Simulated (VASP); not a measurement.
# TbTe (Fm-3m) in VASP: a series of runs

Runs on TbTe. Level: PBE+U. Tasks: single point.

Program: VASP 6.6.1. These are calculated values, not measurements. Logs are shortened: lines on timing, memory, paths and dates and some standing lists are left out, and cuts for length are marked.

## Step 1: The crystal as given

It takes space group Fm-3m (No. 225, cubic). The conventional cell has a = 6.110 Å, b = 6.110 Å, c = 6.110 Å, α = 90.00°, β = 90.00°, γ = 90.00°. Tb (site symmetry m-3m) has 6 Te at 3.06 Å as nearest neighbours. Te (site symmetry m-3m) is surrounded by 6 Tb at 3.06 Å.

The cell comes from a database or a generator and needn't be the stable form of this composition.

## Step 2: Single point, PBE+U, collinear spin, typed start

INCAR

```
SYSTEM = TbTe
ALGO     = Normal         ! electronic algorithm
EDIFF    = 1E-7           ! SCF threshold, eV
ENCUT    = 520            ! plane-wave cutoff, eV
GGA      = PE             ! functional
ISIF     = 2              ! what is computed and relaxed
ISMEAR   = 0              ! smearing method
ISPIN    = 2              ! spin polarisation
LASPH    = .TRUE.         ! aspherical terms in the spheres
LCHARG   = .FALSE.        ! write CHGCAR
LDAU     = .TRUE.         ! DFT+U
LDAUJ    = 0.7 0        
LDAUL    = 3 -1           ! shell
LDAUPRINT= 1            
LDAUTYPE = 1            
LDAUU    = 2 0            ! U, eV
LMAXMIX  = 6              ! l up to which the mixer works
LORBIT   = 11             ! projections on sites
LREAL    = .FALSE.        ! projectors in reciprocal space
LWAVE    = .FALSE.        ! write WAVECAR
MAGMOM   = 6 0            ! initial moments
NBANDS   = 24             ! bands
NELM     = 150            ! most SCF steps
PREC     = Accurate       ! precision mode
SIGMA    = 0.05           ! smearing width, eV
```

KPOINTS

```
k-points
0
G
  5 5 5
  0 0 0
```

POSCAR

```
TbTe
1.0
    0.0000000000      3.0550003100      3.0550003100
    3.0550003100      0.0000000000      3.0550003100
    3.0550003100      3.0550003100      0.0000000000
Tb Te
1 1
Direct
    0.5000000000      0.5000000000      0.5000000000
    0.0000000000      0.0000000000      0.0000000000
```

Potentials or basis: VASP PAW PBE potentials, release 64 (Tb, Te).

The run is started by

```sh
cat potpaw_PBE.64/Tb/POTCAR potpaw_PBE.64/Te/POTCAR > POTCAR
mpirun -np 1 vasp_std > vasp.out
```

OUTCAR:

```text
SYSTEM = TbTe
   EDIFF = 1E-7
   ENCUT = 520
   GGA = PE
   ISIF = 2
   ISMEAR = 0
   ISPIN = 2
   LASPH = .TRUE.
   LORBIT = 11
   LREAL = .FALSE.
   NELM = 150
   PREC = Accurate

 ion  position               nearest neighbor table
   1  0.500  0.500  0.500-   2 3.06   2 3.06   2 3.06   2 3.06   2 3.06   2 3.06
   2  0.000  0.000  0.000-   1 3.06   1 3.06   1 3.06   1 3.06   1 3.06   1 3.06

  LATTYP: Found a face centered cubic cell.
 ALAT       =     6.1100006200

  Lattice vectors:

 A1 = (   0.0000000000,   3.0550003100,   3.0550003100)
 A2 = (   3.0550003100,   0.0000000000,   3.0550003100)
 A3 = (   3.0550003100,   3.0550003100,   0.0000000000)

Analysis of symmetry for initial positions (statically):
=====================================================================
 Subroutine PRICEL returns:
 Original cell was already a primitive cell.

 Routine SETGRP: Setting up the symmetry group for a
 face centered cubic supercell.

 Subroutine GETGRP returns: Found 48 space group operations
 (whereof 48 operations were pure point group operations)
 out of a pool of 48 trial point group operations.

The static configuration has the point symmetry O_h .

Analysis of symmetry for dynamics (positions and initial velocities):
=====================================================================
 Subroutine PRICEL returns:
 Original cell was already a primitive cell.

 Routine SETGRP: Setting up the symmetry group for a
 face centered cubic supercell.

 Subroutine GETGRP returns: Found 48 space group operations
 (whereof 48 operations were pure point group operations)
 out of a pool of 48 trial point group operations.

The dynamic configuration has the point symmetry O_h .

Analysis of structural, dynamic, and magnetic symmetry:
=====================================================================
 Subroutine PRICEL returns:
 Original cell was already a primitive cell.

 Routine SETGRP: Setting up the symmetry group for a
 face centered cubic supercell.

 Subroutine GETGRP returns: Found 48 space group operations
 (whereof 48 operations were pure point group operations)
 out of a pool of 48 trial point group operations.

The overall configuration has the point symmetry O_h .

 Subroutine INISYM returns: Found 48 space group operations
 (whereof 48 operations are pure point group operations),
 and found     1 'primitive' translations

----------------------------------------------------------------------------------------

                                     Primitive cell

  volume of cell :      57.0248

  direct lattice vectors                    reciprocal lattice vectors
     0.000000000  3.055000310  3.055000310    -0.163666105  0.163666105  0.163666105
     3.055000310  0.000000000  3.055000310     0.163666105 -0.163666105  0.163666105
     3.055000310  3.055000310  0.000000000     0.163666105  0.163666105 -0.163666105

  length of vectors
[... 111 lines left out ...]
 onsite density matrix

spin component  1

  0.9874 -0.0000 -0.0001  0.0000 -0.0000  0.0000  0.0000
 -0.0000  0.9852  0.0000  0.0000 -0.0000  0.0000 -0.0000
 -0.0001  0.0000  0.9874 -0.0000 -0.0000 -0.0000  0.0000
  0.0000  0.0000 -0.0000  0.9873 -0.0000 -0.0000  0.0000
 -0.0000 -0.0000 -0.0000 -0.0000  0.9874 -0.0000  0.0001
  0.0000  0.0000 -0.0000 -0.0000 -0.0000  0.9875  0.0000
  0.0000 -0.0000  0.0000  0.0000  0.0001  0.0000  0.9874

spin component  2

  0.0683  0.0000  0.0503 -0.0000  0.0000  0.0000  0.0000
  0.0000  0.9730 -0.0000 -0.0000  0.0000 -0.0000  0.0000
  0.0503 -0.0000  0.0424  0.0000  0.0000 -0.0000 -0.0000
 -0.0000 -0.0000  0.0000  0.1073  0.0000  0.0000 -0.0000
  0.0000  0.0000  0.0000  0.0000  0.0424  0.0000 -0.0503
  0.0000 -0.0000 -0.0000  0.0000  0.0000  0.0034 -0.0000
  0.0000  0.0000 -0.0000 -0.0000 -0.0503 -0.0000  0.0683

 occupancies and eigenvectors

  o =  0.0034  v =  0.0000  0.0000  0.0000  0.0000  0.0000  0.0000  0.0000  0.0000  0.0000 -0.0000  0.0000  0.0000 -1.0000  0.0000      0.0000  0.0000  0.0000  0.0000  0.0000  0.0000  0.0000  0.0000  0.0000  0.0000  0.0000  0.0000  0.0000  0.0000
  o =  0.0034  v =  0.0000  0.0000  0.0000  0.0000  0.0000  0.0000  0.0000  0.6124  0.0000 -0.7906  0.0000 -0.0023  0.0001 -0.0018      0.0000  0.0000  0.0000  0.0000  0.0000  0.0000  0.0000  0.0000  0.0000  0.0000  0.0000  0.0000  0.0000  0.0000
  o =  0.0034  v =  0.0000  0.0000  0.0000  0.0000  0.0000  0.0000  0.0000 -0.0018  0.0000  0.0023 -0.0000 -0.7906 -0.0000 -0.6124      0.0000  0.0000  0.0000  0.0000  0.0000  0.0000  0.0000  0.0000  0.0000  0.0000  0.0000  0.0000  0.0000  0.0000
  o =  0.1073  v =  0.0000  0.0000  0.0000  0.0000  0.0000  0.0000  0.0000  0.0001  0.0000  0.0001 -1.0000 -0.0003 -0.0000  0.0004      0.0000  0.0000  0.0000  0.0000  0.0000  0.0000  0.0000  0.0000  0.0000  0.0000  0.0000  0.0000  0.0000  0.0000
  o =  0.1073  v =  0.0000  0.0000  0.0000  0.0000  0.0000  0.0000  0.0000  0.7906 -0.0000  0.6124  0.0002  0.0002  0.0000 -0.0003      0.0000  0.0000  0.0000  0.0000  0.0000  0.0000  0.0000  0.0000  0.0000  0.0000  0.0000  0.0000  0.0000  0.0000
  o =  0.1073  v =  0.0000  0.0000  0.0000  0.0000  0.0000  0.0000  0.0000 -0.0003 -0.0000 -0.0002 -0.0005  0.6124 -0.0000 -0.7906      0.0000  0.0000  0.0000  0.0000  0.0000  0.0000  0.0000  0.0000  0.0000  0.0000  0.0000  0.0000  0.0000  0.0000
  o =  0.9730  v =  0.0000  0.0000  0.0000  0.0000  0.0000  0.0000  0.0000  0.0000 -1.0000 -0.0000 -0.0000 -0.0000  0.0000  0.0000      0.0000  0.0000  0.0000  0.0000  0.0000  0.0000  0.0000  0.0000  0.0000  0.0000  0.0000  0.0000  0.0000  0.0000
  o =  0.9852  v =  0.0000  1.0000 -0.0000  0.0000  0.0000  0.0000  0.0000  0.0000  0.0000  0.0000  0.0000  0.0000  0.0000  0.0000      0.0000  0.0000  0.0000  0.0000  0.0000  0.0000  0.0000  0.0000  0.0000  0.0000  0.0000  0.0000  0.0000  0.0000
  o =  0.9873  v =  0.0000  0.0000  0.0000  0.0449 -0.6118 -0.0000  0.7898  0.0000  0.0000  0.0000  0.0000  0.0000  0.0000  0.0000      0.0000  0.0000  0.0000  0.0000  0.0000  0.0000  0.0000  0.0000  0.0000  0.0000  0.0000  0.0000  0.0000  0.0000
  o =  0.9873  v = -0.7906 -0.0000 -0.6124  0.0000 -0.0000  0.0000  0.0000  0.0000  0.0000  0.0000  0.0000  0.0000  0.0000  0.0000      0.0000  0.0000  0.0000  0.0000  0.0000  0.0000  0.0000  0.0000  0.0000  0.0000  0.0000  0.0000  0.0000  0.0000
  o =  0.9873  v =  0.0000 -0.0000  0.0000  0.9990  0.0275  0.0000 -0.0355  0.0000  0.0000  0.0000  0.0000  0.0000  0.0000  0.0000      0.0000  0.0000  0.0000  0.0000  0.0000  0.0000  0.0000  0.0000  0.0000  0.0000  0.0000  0.0000  0.0000  0.0000
  o =  0.9875  v =  0.0000 -0.0000  0.0000 -0.0000  0.7903  0.0246  0.6122  0.0000  0.0000  0.0000  0.0000  0.0000  0.0000  0.0000      0.0000  0.0000  0.0000  0.0000  0.0000  0.0000  0.0000  0.0000  0.0000  0.0000  0.0000  0.0000  0.0000  0.0000
  o =  0.9875  v =  0.6124 -0.0000 -0.7906  0.0000 -0.0000  0.0000  0.0000  0.0000  0.0000  0.0000  0.0000  0.0000  0.0000  0.0000      0.0000  0.0000  0.0000  0.0000  0.0000  0.0000  0.0000  0.0000  0.0000  0.0000  0.0000  0.0000  0.0000  0.0000
  o =  0.9875  v =  0.0000 -0.0000  0.0000  0.0000  0.0194 -0.9997  0.0151  0.0000  0.0000  0.0000  0.0000  0.0000  0.0000  0.0000      0.0000  0.0000  0.0000  0.0000  0.0000  0.0000  0.0000  0.0000  0.0000  0.0000  0.0000  0.0000  0.0000  0.0000

 number of electron      24.9999998 magnetization       5.7679206

 Free energy of the ion-electron system (eV)
  ---------------------------------------------------
  ext. energy  EPLUGINS =         0.00000000
  ---------------------------------------------------
  free energy    TOTEN  =       -15.36747357 eV

  energy without entropy =      -15.36131035  energy(sigma->0) =      -15.36439196

 E-fermi :   6.4562     XC(G=0): -10.1853

 val. band max:        6.4309740082   @ k =  -0.4000   0.4000   0.2000
 cond. band min:       6.4687758708   @ k =   0.4000   0.0000   0.0000
 fundamental gap:      0.0378018625
 Fermi energy:         6.4561999405

 spin component 1

 k-point     1 :       0.0000    0.0000    0.0000
  band No.  band energies     occupation
      1     -40.0935      1.00000
      2     -16.7776      1.00000
      3     -16.7776      1.00000
      4     -16.7776      1.00000
      5      -6.5061      1.00000
      6       1.2615      1.00000
[... 259 lines left out ...]
     23      13.9874      0.00000
     24      15.3823      0.00000
 Fermi energy:         6.4561999405

 spin component 2

 k-point     1 :       0.0000    0.0000    0.0000
  band No.  band energies     occupation
      1     -37.5453      1.00000
      2     -14.9559      1.00000
      3     -14.9559      1.00000
      4     -14.9559      1.00000
      5      -6.4710      1.00000
      6       4.2939      1.00000
[... 259 lines left out ...]
     23      14.3665      0.00000
     24      15.7870      0.00000

------------------------ aborting loop because EDIFF is reached ----------------------------------------

  FORCE on cell =-STRESS in cart. coord.  units (eV):
  Direction    XX          YY          ZZ          XY          YZ          ZX
  --------------------------------------------------------------------------------------
  -------------------------------------------------------------------------------------
  Total        1.5861107      1.5861107      1.5861107      0.0000000      0.0000000      0.0000000
  in kB       44.5636034     44.5636034     44.5636034      0.0000000      0.0000000      0.0000000
  external PRESSURE =      44.5636034 kB  Pullay stress =       0.0000000 kB

 VOLUME and BASIS-vectors are now :
 -----------------------------------------------------------------------------
  energy-cutoff  :      520.00
  volume of cell :       57.02
      direct lattice vectors                 reciprocal lattice vectors
     0.000000000  3.055000310  3.055000310    -0.163666105  0.163666105  0.163666105
     3.055000310  0.000000000  3.055000310     0.163666105 -0.163666105  0.163666105
     3.055000310  3.055000310  0.000000000     0.163666105  0.163666105 -0.163666105

 POSITION                                       TOTAL-FORCE (eV/Angst)
 -----------------------------------------------------------------------------------
      3.05500      3.05500      3.05500        -0.000000     -0.000000      0.000000
      0.00000      0.00000      0.00000         0.000000      0.000000     -0.000000
 -----------------------------------------------------------------------------------
    total drift:                               -0.000000     -0.000000      0.000000

  FREE ENERGIE OF THE ION-ELECTRON SYSTEM (eV)
  ---------------------------------------------------
  free  energy   TOTEN  =       -15.3674735689 eV

  energy  without entropy=      -15.3613103541  energy(sigma->0) =      -15.36439196

 total charge

# of ion       s       p       d       f       tot
--------------------------------------------------
    1        2.024   5.638   0.495   8.207  16.364
    2        1.337   2.166   0.041   0.000   3.544
--------------------------------------------------
tot          3.361   7.803   0.536   8.207  19.908

 magnetization (x)

# of ion       s       p       d       f       tot
--------------------------------------------------
    1       -0.003  -0.055   0.062   5.601   5.604
    2       -0.003  -0.024   0.003   0.000  -0.024
--------------------------------------------------
tot         -0.007  -0.079   0.064   5.601   5.580
```

Wall time 62 s (1 thread of AMD EPYC 7R13 (Zen 3), shared host); peak memory 0.19 GiB.

Results:

* Free energy: -15.3675 eV
* Pressure: 4.5 GPa
* Band gap on the k mesh: none (metal or under the smearing width)
* Net moment: 5.77 μB per cell
* Site moments: Tb +5.60; Te -0.02 μB
* Valence electrons inside the program's atomic spheres: Tb 16.36; Te 3.54

Eigenvalues of the final occupation matrices:
```csv
site,spin,trace,eigenvalues
site 1 f,1,6.91,0.99 0.99 0.99 0.99 0.99 0.99 0.99
site 1 f,2,1.31,0.00 0.00 0.00 0.11 0.11 0.11 0.97
```

Caveat: the magnetic or orbital state may not be the lowest; spin-orbit coupling is left out, which moves the levels of the heavy elements.

## Step 3: Single point, PBE+U, collinear spin, twin_end start

INCAR

```
PREC = Accurate
ENCUT = 520
EDIFF = 1E-7
ISMEAR = 0
SIGMA = 0.05
LREAL = False
LASPH = True
NELM = 150
ALGO = Normal
ISIF = 2
LWAVE = False
LCHARG = False
ISPIN = 2
MAGMOM = 3.74 -0.02
LORBIT = 11
LMAXMIX = 6
LDAU = True
LDAUTYPE = 1
LDAUL = 3 -1
LDAUU = 2 0
LDAUJ = 0.7 0
LDAUPRINT = 1
GGA = PE
NBANDS = 24
```

KPOINTS

```
Automatic mesh
0
Gamma
  5 5 5
```

POSCAR is that of step 2.

Potentials or basis: VASP PAW PBE potentials, release 64 (Tb, Te).

The run is started by

```sh
cat potpaw_PBE.64/Tb/POTCAR potpaw_PBE.64/Te/POTCAR > POTCAR
mpirun -np 1 vasp_std > vasp.out
```

Run time: 82 s. Hardware: 1 thread of AMD EPYC 7R13 (Zen 3), shared host; peak memory 0.2 GiB.

Results (log left out):

```
Free energy                                           : -15.3675 eV
Pressure                                              : 4.5 GPa
Band gap on the k mesh                                : none (metal or under the smearing width)
Net moment                                            : 5.77 μB per cell
Site moments                                          : Tb +5.60; Te -0.02 μB
Valence electrons inside the program's atomic spheres : Tb 16.36; Te 3.54
```

Levels at points of the mesh, in eV from the Fermi level:
Spin up:
```csv
k point,band 11,band 12,band 13,band 14,band 15,band 16,band 17,band 18,band 19,band 20
"(0.00, 0.00, 0.00)",-5.01,-3.45,-1.67,-1.67,-1.67,0.13,0.13,0.13,0.73,0.73
```
Spin down:
| k point | band 7 | band 8 | band 9 | band 10 | band 11 | band 12 |
| --- | --- | --- | --- | --- | --- | --- |
| (0.00, 0.00, 0.00) | -2.16 | -2.16 | -1.24 | 0.53 | 0.53 | 0.53 |

Eigenvalues of the final occupation matrices:
| site | spin | trace | eigenvalues |
| --- | --- | --- | --- |
| site 1 f | 1 | 6.91 | 0.99 0.99 0.99 0.99 0.99 0.99 0.99 |
| site 1 f | 2 | 1.30 | 0.00 0.00 0.00 0.11 0.11 0.11 0.97 |

Caveat: the magnetic or orbital state may not be the lowest; spin-orbit coupling is left out, which moves the levels of the heavy elements.
